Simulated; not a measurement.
**CsIn3, a known structure type with other elements, at an estimated volume**

```
Cs In
1.0
     5.04873   -0.14071   -0.08503
    -0.14071    4.97509   -0.03102
    -0.08503   -0.03102    4.88644
Cs In
1 3
Direct
  0.01563 0.01750 0.98625
  0.01665 0.49716 0.44827
  0.48764 0.93605 0.46832
  0.49624 0.52792 0.05385
```

The numbers come from plane-wave PAW DFT: PBEsol, no spin polarisation, 420 eV, 4×4×4 (shifted by 0.5, 0.5, 0.5 steps) k points, gaussian occupations (width 0.0308 eV). Nothing was relaxed.

(1) What happens at the Fermi level?

(2) What does the stress say?

(3) Describe some of the short contacts.

(4) Which element gives electrons and which takes them?

(5) Where is the largest force?

(6) What is the formation energy?

Origin: a known structure type with other elements, at an estimated volume, so it need not be a known compound. Caveats: the k mesh is coarse if the cell is a metal.

Results:

(1) It is a metal, with about 2.6 states/eV a cell as the mean within 0.25 eV of the Fermi level, mostly In p (82 %).

(2) The pressure is 3.7 GPa (compression positive), so with the atoms held at these fractions the cell would first expand; the forces are large, so a full relaxation may end otherwise. The principal stresses 1.9, 3.3, 5.9 GPa differ, so its shape would change too.

(3) In–In at 2.85 Å: least valence density 0.26 e/Å³ and ELF 0.35 there. Cs–In at 3.27 Å: least valence density 0.14 e/Å³ and ELF 0.13 there. These are pseudo-fields; inside the PAW spheres they differ from the all-electron ones.

(4) Bader charges in e: Cs +0.38, In -0.13. In the mean Cs gives up most and In takes most.

(5) The largest is on In3: 0.94 eV/Å, components (0.29, 0.58, 0.68). It makes 159° with the line to a nearest neighbour, In4 at 2.85 Å, pointing away from it.

(6) 0.28 eV an atom against the elements' usual phases (free molecules for gases, crystals otherwise, with no correction for O₂ or N₂), so at this geometry it isn't bound against them. Relaxing would lower it.

Time and hardware: the run behind this (4 atoms in its input) took 42 s on one thread (processor not recorded). The program was a development build.
